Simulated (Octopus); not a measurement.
# CaF2 (P6/mmm) in Octopus: reference runs

Aim: a first look at CaF2 with PBE, on the cell as given.

All numbers are computed with Octopus 16.4; they aren't measurements. Logs are shortened: lines on timing, memory, paths and dates and some standing lists are left out, and cuts for length are marked.

## 1. Starting point

Symmetry: P6/mmm, No. 191, hexagonal system. The conventional cell has a = 3.873 Å, b = 3.873 Å, c = 2.947 Å, α = 90.00°, β = 90.00°, γ = 120.00°. Ca (site symmetry 6/mmm) has 12 F at 2.68 Å and 2 Ca at 2.95 Å as nearest neighbours. F (site symmetry -6m2) is surrounded by 3 F at 2.24 Å.

The cell was built by a generator and needn't be a form met in nature.

## 2. Single point, PBE

File inp:

```
CalculationMode = gs
UnitsOutput = eV_Angstrom
PeriodicDimensions = 3
ExperimentalFeatures = yes
PseudopotentialSet = pseudodojo_pbe
%LatticeParameters
 1*angstrom | 1*angstrom | 1*angstrom
%
%LatticeVectors
 3.87263 | 0 | 0
 -1.93631 | 3.35379 | 0
 0 | 0 | 2.94723
%
%ReducedCoordinates
 "Ca" | 0 | 0 | 0
 "F" | 0.33333 | 0.66667 | 0.5
 "F" | 0.66667 | 0.33333 | 0.5
%
%Spacing
 0.12492355*angstrom | 0.12492330*angstrom | 0.12280125*angstrom
%
DerivativesOrder = 8
%KPointsGrid
 8 | 8 | 9
%
KPointsUseSymmetries = yes
XCFunctional = gga_x_pbe + gga_c_pbe
SmearingFunction = fermi_dirac
Smearing = 0.05*eV
ExtraStates = 7
Eigensolver = chebyshev_filter
ConvRelDens = 3e-7
MaximumIter = 120
%Output
 density | cube
 elf | cube
 potential | cube
%
```

Potentials or basis: pseudodojo_pbe (PseudoDojo 0.5, PBE).

Started as:

```console
$ OMP_NUM_THREADS=1 octopus > out.log
```

out.log:

```text
Running octopus

[... 17 lines left out ...]

****************************** Species *******************************
  Species 'Ca'
    type             : pseudopotential
    file             : 'Ca.upf'
    file format      : UPF2
    valence charge   : 10.0
    atomic number    :  20
    form on file     : kleinman-bylander
    lmax             : 2
    llocal           : -1
    projectors per l : 2
    total projectors : 6
    application form : kleinman-bylander
    orbitals         :  5
    bound orbitals   :  5

  Species 'F'
    type             : pseudopotential
    file             : 'F.upf'
    file format      : UPF2
    valence charge   : 7.0
    atomic number    :   9
    form on file     : kleinman-bylander
    lmax             : 2
    llocal           : -1
    projectors per l : 2
    total projectors : 6
    application form : kleinman-bylander
    orbitals         :  4
    bound orbitals   :  4

**********************************************************************

***************************** Symmetries *****************************
Space group No.   10
International: P2/m
Schoenflies: C2h^1
Info: The system has     4 symmorphic symmetries that can be used.
  Index                Rotation matrix                      Fractional translations
    1 :     1   0   0     0   1   0     0   0   1      0.000000    0.000000    0.000000
    2 :    -1   0   0     0  -1   0     0   0  -1      0.000000    0.000000    0.000000
    3 :    -1   0   0     0  -1   0     0   0   1      0.000000    0.000000    0.000000
    4 :     1   0   0     0   1   0     0   0  -1      0.000000    0.000000    0.000000
Info: The system also has     0 nonsymmorphic symmetries (not used for electrons).
**********************************************************************

Input: [CurvMethod = curv_affine]
Input: [DerivativesStencil = stencil_stargeneral]

****************************** Lattice *******************************
  Lattice Vectors [A]
    3.872630    0.000000    0.000000
   -1.936310    3.353790    0.000000
    0.000000    0.000000    2.947230
  Cell volume =            38.2786 [A^3]
  Reciprocal-Lattice Vectors [A^-1]
    1.622459    0.936727   -0.000000
    0.000000    1.873458    0.000000
    0.000000   -0.000000    2.131895
  Cell angles [degree]
    alpha =   90.000
    beta  =   90.000
    gamma =  120.000
**********************************************************************

Checking if the generated full k-point grid is symmetric

   170 k-points generated from parameters :
 ---------------------------------------------------
    n =    8    8    9

    s1  =  0.00  0.00  0.50

   index |      weight  |             coordinates              |
       1 |     0.001736 |    0.000000    0.000000    0.000000  |
       2 |     0.003472 |    0.125000    0.000000    0.000000  |
       3 |     0.003472 |    0.000000    0.125000    0.000000  |
       4 |     0.003472 |    0.000000    0.000000    0.111111  |
       5 |     0.003472 |    0.125000    0.125000    0.000000  |
       6 |     0.003472 |   -0.125000    0.125000    0.000000  |
[... 162 lines left out ...]
     169 |     0.006944 |    0.375000    0.500000    0.444444  |
     170 |     0.003472 |    0.500000    0.500000    0.444444  |

Input: [SmearingFunction = fermi_dirac]
Input: [SymmetrizeDensity = yes]

******************************* States *******************************
Total electronic charge  =       24.000
Number of states         =       19
States block-size        =        4
[... 56 lines left out ...]

Input: [RelativisticCorrection = non_relativistic]
[... 11 lines left out ...]
      Block       2 contains       4 states:       5 -       8
      Block       3 contains       4 states:       9 -      12
      Block       4 contains       4 states:      13 -      16
      Block       5 contains       3 states:      17 -      19
Info: Ground-state allocation done.
Info: Could not find 'restart/gs' directory for restart.
[... 18 lines left out ...]
** Warning:
**   Cannot do LCAO for all states because there are not enough atomic orbitals.
**   Required: 19. Available: 13. 6 orbitals will be randomized.

Info: Unnormalized total charge =     24.008247
Info: Renormalized total charge =     24.000000
Info: Setting up Hamiltonian.
Info: Performing initial LCAO calculation with     13 orbitals.
Info: Getting Hamiltonian matrix elements.

Eigenvalues [eV]
 #st  Spin   Eigenvalue      Occupation
#k =       1, k = (  0.000000,  0.000000,  0.000000)
   1   --   -38.140503       2.000000
   2   --   -23.911796       2.000000
   3   --   -22.318791       2.000000
   4   --   -19.006294       2.000000
   5   --   -19.006199       2.000000
   6   --   -18.798429       2.000000
   7   --    -5.645289       2.000000
   8   --    -5.644114       2.000000
   9   --    -4.340433       2.000000
  10   --    -3.336431       2.000000
  11   --    -3.189362       2.000000
  12   --    -3.188844       2.000000
  13   --     4.852230       2.000000
#k =       2, k = (  0.125000,  0.000000,  0.000000)
   1   --   -38.083446       2.000000
   2   --   -23.827824       2.000000
   3   --   -22.308164       2.000000
   4   --   -18.842560       2.000000
   5   --   -18.715054       2.000000
   6   --   -18.631038       2.000000
   7   --    -5.460730       2.000000
   8   --    -5.269229       2.000000
   9   --    -4.116070       2.000000
  10   --    -3.110316       2.000000
  11   --    -2.986517       2.000000
  12   --    -2.918604       2.000000
  13   --     5.275849       2.000000
[... 168 further k-points ...]
Fermi energy =     8.220116 eV
Generating random wavefunctions for states       14 and above
Orthogonalizing wavefunctions.
Info: Ground-state restart information will be written to 'restart/gs'.
Info: SCF using complex wavefunctions.
Info: Starting SCF iteration.

** Warning:
**   Symmetrization discrepancy ratio (scalar) =  1.04880E-03

*********************** SCF CYCLE ITER #    1 ************************
 etot  = -2.47564187E+03 abs_ev   =  9.18E+01 rel_ev   =  2.73E-01
 ediff =        9.10E+01 abs_dens =  2.15E+00 rel_dens =  8.96E-02
Matrix vector products: 4250
Converged eigenvectors: 0

#  State  KPoint  Eigenvalue [eV]  Occupation    Error
      1       1      -38.145373    2.000000   ( 2.0E-05)
      1       2      -38.142816    2.000000   ( 4.0E-05)
      1       3      -38.142815    2.000000   ( 7.7E-05)
      1       6      -38.142814    2.000000   ( 5.5E-05)
      1       5      -38.138448    2.000000   ( 1.4E-04)
      1      17      -38.138446    2.000000   ( 1.1E-04)
      1      15      -38.138446    2.000000   ( 1.6E-04)
      1      12      -38.136637    2.000000   ( 1.6E-04)
[... 23 lines left out ...]
     19      80       18.350145    0.000000   ( 1.6E-01)
     19       8       18.479156    0.000000   ( 1.8E-01)
     19      78       18.511670    0.000000   ( 2.6E-01)
     19      54       18.575066    0.000000   ( 2.0E-01)
     19       4       18.832717    0.000000   ( 1.9E-01)
     19      40       18.923219    0.000000   ( 1.6E-01)
     19      74       18.992172    0.000000   ( 1.6E-01)
     19      87       19.371444    0.000000   ( 1.7E-01)

Density of states:

-----------------------%----------------------------------------------
-----------------------%----------------------------------------------
-----------------------%----------------------------------------------
-----------------------%----------------------------------------------
-----------------------%---------------%-%----------------------------
-----------------------%---------------%%%-------------%--------------
%-----------------%----%---------------%%%%-----------%%%-------------
%-----------------%----%---------------%%%%-----------%%%-------------
%----------------%%%--%%---------------%%%%----------%%%%%%-----------
%----------------%%%--%%--------------%%%%%%-------%%%%%%%%%%%%%-%----
                                                ^

Fermi energy =     1.495999 eV

**********************************************************************

** Warning:
**   Symmetrization discrepancy ratio (scalar) =  1.05326E-03

*********************** SCF CYCLE ITER #    2 ************************
 etot  = -2.41316105E+03 abs_ev   =  2.29E+01 rel_ev   =  7.29E-02
 ediff =        2.30E+00 abs_dens =  9.93E-01 rel_dens =  4.14E-02
Matrix vector products: 4250
Converged eigenvectors: 0
[... 175 lines left out ...]
*********************** SCF CYCLE ITER #   17 ************************
 etot  = -2.39983028E+03 abs_ev   =  7.57E-06 rel_ev   =  2.46E-08
 ediff =        6.92E-07 abs_dens =  8.40E-07 rel_dens =  3.50E-08
Matrix vector products: 4250
Converged eigenvectors: 179

#  State  KPoint  Eigenvalue [eV]  Occupation    Error
      1       1      -39.478913    2.000000   ( 2.0E-08)
      1       2      -39.476951    2.000000   ( 2.2E-08)
      1       3      -39.476951    2.000000   ( 2.2E-08)
      1       6      -39.476951    2.000000   ( 2.2E-08)
      1       5      -39.473600    2.000000   ( 2.2E-08)
      1      15      -39.473600    2.000000   ( 2.2E-08)
      1      17      -39.473600    2.000000   ( 2.2E-08)
      1      11      -39.472211    2.000000   ( 2.2E-08)
[... 23 lines left out ...]
     19       7       15.447785    0.000000   ( 1.2E-02)
     19       6       15.538506    0.000000   ( 1.5E-02)
     19       1       15.612781    0.000000   ( 9.3E-03)
     19      27       15.983855    0.000000   ( 1.4E-02)
     19       4       16.035603    0.000000   ( 9.6E-03)
     19      20       16.044560    0.000000   ( 1.8E-02)
     19      21       16.074329    0.000000   ( 1.6E-02)
     19      13       17.025241    0.000000   ( 1.9E-02)

Density of states:

------------------------%---------------------------------------------
------------------------%-------------------------------%-------------
------------------------%-------------------------------%%------------
-----------------------%%-------------------------------%%------------
-----------------------%%-------------------%-----------%%------------
-----------------------%%-------------------%%-%--------%%------------
%---------------------%%%-------------------%%%%--------%%------------
%---------------------%%%-------------------%%%%%-------%%------------
%---------------------%%%-------------------%%%%%------%%%------------
%---------------------%%%------------------%%%%%%----%-%%%%%%%%%%-%---
                                                  ^

Fermi energy =     1.248434 eV

**********************************************************************

Info: SCF converged in   17 iterations

** Warning:
**   Some of the states are not fully converged!

Info: Number of matrix-vector products:      72250
Info: Writing output to static/

Info: Finished writing information to 'restart/gs'.

Octopus emitted 21 warnings.
```

Wall time 21 min (1 thread of Arm Neoverse V2, shared host); peak memory 3.8 GiB.

What came out:

```
Free energy            : -2399.8301 eV
Band gap on the k mesh : 3.20 eV, indirect (least direct gap 3.82 eV)
```

Levels at points of the mesh, in eV from the valence-band top:
```tsv
k point	band 9	band 10	band 11	band 12	band 13	band 14	band 15	band 16
(0.00, 0.00, 0.00)	-2.22	-1.00	-0.95	-0.95	3.20	4.86	6.75	6.75
(0.50, 0.00, 0.00)	-2.00	-1.43	-1.26	-0.47	3.69	5.62	7.20	7.28
(0.00, 0.50, 0.00)	-2.00	-1.43	-1.26	-0.47	3.69	5.62	7.20	7.28
(0.50, 0.50, 0.00)	-2.00	-1.43	-1.26	-0.47	3.69	5.62	7.20	7.28
```

Caveat: an odd mesh through Γ misses points on the zone boundary, where band edges often lie.
